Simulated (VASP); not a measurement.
# Bi₂Te₃: STM pictures by Tersoff and Hamann

Bi₂Te₃, sheet, 5 atoms in the cell. PBE, Tersoff-Hamann STM maps; PAW potentials Te, Bi_d (PBE set).

## Input

INCAR.step1:
```
PREC = Accurate
ENCUT = 700
EDIFF = 1E-7
ISMEAR = 0
SIGMA = 0.02
LASPH = True
LREAL = False
ALGO = Normal
NELM = 120
LWAVE = True
LCHARG = False
NBANDS = 38
KPAR = 4
GGA = PE
```

INCAR.step2, as INCAR.step1 but for:
```
- LWAVE = True
- KPAR = 4
+ ISTART = 1
+ LWAVE = False
+ LPARD = True
+ NBMOD = -2
+ EINT = -1.1917 -0.6907
```

INCAR.step3, as INCAR.step2 but for:
```
- EINT = -1.1917 -0.6907
+ EINT = 0.3229 0.8239
```

INCAR.step4 to INCAR.step5 change the same tag again: EINT = -1.6917 -0.6907, 0.3229 1.3239.

KPOINTS:
```
Automatic mesh
0
Gamma
  17 17 1
  0 0 0
```

POSCAR:
```
Bi2Te3
1.0
    4.3860000000      0.0000000000      0.0000000000
    2.1930000000      3.7983874210      0.0000000000
    0.0000000000      0.0000000000     23.5530903334
Te Bi
3 2
Direct
    0.0000000000      0.0000000000      0.5000000000
    0.3333333333      0.3333333333      0.6603418113
    0.6666666667      0.6666666667      0.3396581887
    0.3333333333      0.3333333333      0.4136787018
    0.6666666667      0.6666666667      0.5863212982
```

Commands (each step's output is kept before the next begins):
```
cat potpaw_PBE.64/Te/POTCAR potpaw_PBE.64/Bi_d/POTCAR > POTCAR
cp INCAR.step1 INCAR
mpirun -np 4 vasp_std > vasp.out
cp INCAR.step2 INCAR
mpirun -np 1 vasp_std > vasp.out
mv PARCHG PARCHG.filled_states_0.5_eV_under_the_valence_top
cp INCAR.step3 INCAR
mpirun -np 1 vasp_std > vasp.out
mv PARCHG PARCHG.empty_states_0.5_eV_over_the_conduction_bottom
cp INCAR.step4 INCAR
mpirun -np 1 vasp_std > vasp.out
mv PARCHG PARCHG.filled_states_1_eV_under_the_valence_top
cp INCAR.step5 INCAR
mpirun -np 1 vasp_std > vasp.out
mv PARCHG PARCHG.empty_states_1_eV_over_the_conduction_bottom
```

## Result

STM maps: mean density at the tip's height over the top atom, largest over smallest, height range of the constant-current surface, and where the map is brightest:

| Picture | Height (Å) | Mean (e/Å³) | Contrast | Corrugation (Å) | Brightest near |
|---|---|---|---|---|---|
| filled states, 0.5 eV under the valence top | 2 | 1.31e-03 | 21.19 | – | Te at 0.0 Å |
| filled states, 0.5 eV under the valence top | 3 | 1.01e-04 | 6.91 | 0.81 | Te at 0.0 Å |
| filled states, 0.5 eV under the valence top | 4 | 7.70e-06 | 3.33 | 0.48 | Te at 0.0 Å |
| empty states, 0.5 eV over the conduction bottom | 2 | 1.14e-04 | 2.14 | 0.53 | Te at 0.0 Å |
| empty states, 0.5 eV over the conduction bottom | 3 | 2.06e-05 | 1.49 | 0.22 | Te at 0.0 Å |
| empty states, 0.5 eV over the conduction bottom | 4 | 3.05e-06 | 1.24 | 0.10 | Te at 0.1 Å |
| filled states, 1 eV under the valence top | 2 | 3.10e-03 | 15.37 | 1.25 | Te at 0.0 Å |
| filled states, 1 eV under the valence top | 3 | 2.30e-04 | 5.81 | 0.69 | Te at 0.0 Å |
| filled states, 1 eV under the valence top | 4 | 1.60e-05 | 3.05 | 0.42 | Te at 0.1 Å |
| empty states, 1 eV over the conduction bottom | 2 | 1.40e-03 | 5.28 | 1.08 | Te at 0.0 Å |
| empty states, 1 eV over the conduction bottom | 3 | 2.08e-04 | 2.71 | 0.54 | Te at 0.0 Å |
| empty states, 1 eV over the conduction bottom | 4 | 2.65e-05 | 1.82 | 0.29 | Te at 0.1 Å |

Constant-height map, filled states, 0.5 eV under the valence top, 2 Å over the top atom, scaled to its maximum; rows along a, columns along b:

| 0 | 1 | 2 | 3 | 4 | 5 | 6 | 7 | 8 | 9 | 10 | 11 |
|---|---|---|---|---|---|---|---|---|---|---|---|
| 0.05 | 0.06 | 0.09 | 0.16 | 0.24 | 0.30 | 0.33 | 0.30 | 0.24 | 0.16 | 0.09 | 0.06 |
| 0.06 | 0.10 | 0.18 | 0.31 | 0.45 | 0.53 | 0.53 | 0.43 | 0.31 | 0.18 | 0.10 | 0.06 |
| 0.09 | 0.18 | 0.31 | 0.50 | 0.68 | 0.74 | 0.68 | 0.50 | 0.34 | 0.18 | 0.09 | 0.07 |
| 0.16 | 0.31 | 0.50 | 0.75 | 0.91 | 0.91 | 0.75 | 0.50 | 0.31 | 0.16 | 0.09 | 0.09 |
| 0.24 | 0.45 | 0.68 | 0.91 | 1.00 | 0.91 | 0.68 | 0.41 | 0.24 | 0.12 | 0.09 | 0.12 |
| 0.30 | 0.53 | 0.74 | 0.91 | 0.91 | 0.77 | 0.53 | 0.30 | 0.17 | 0.09 | 0.09 | 0.15 |
| 0.33 | 0.53 | 0.68 | 0.75 | 0.68 | 0.53 | 0.33 | 0.18 | 0.10 | 0.07 | 0.10 | 0.18 |
| 0.30 | 0.43 | 0.50 | 0.50 | 0.41 | 0.30 | 0.18 | 0.10 | 0.06 | 0.06 | 0.11 | 0.18 |
| 0.24 | 0.31 | 0.34 | 0.31 | 0.24 | 0.17 | 0.10 | 0.06 | 0.05 | 0.06 | 0.10 | 0.16 |
| 0.16 | 0.18 | 0.18 | 0.16 | 0.12 | 0.09 | 0.07 | 0.06 | 0.06 | 0.07 | 0.09 | 0.12 |
| 0.09 | 0.10 | 0.09 | 0.09 | 0.09 | 0.09 | 0.10 | 0.11 | 0.10 | 0.09 | 0.09 | 0.09 |
| 0.06 | 0.06 | 0.07 | 0.09 | 0.12 | 0.15 | 0.18 | 0.18 | 0.16 | 0.12 | 0.09 | 0.07 |

Limits: the tip is a point and the surface isn't relaxed; spin-orbit coupling is left out, which changes bands, gaps and masses where heavy elements take part.

VASP 6.6.1 took 308 s on 4 cores (AMD EPYC 7R13 (Zen 3)), a shared host.
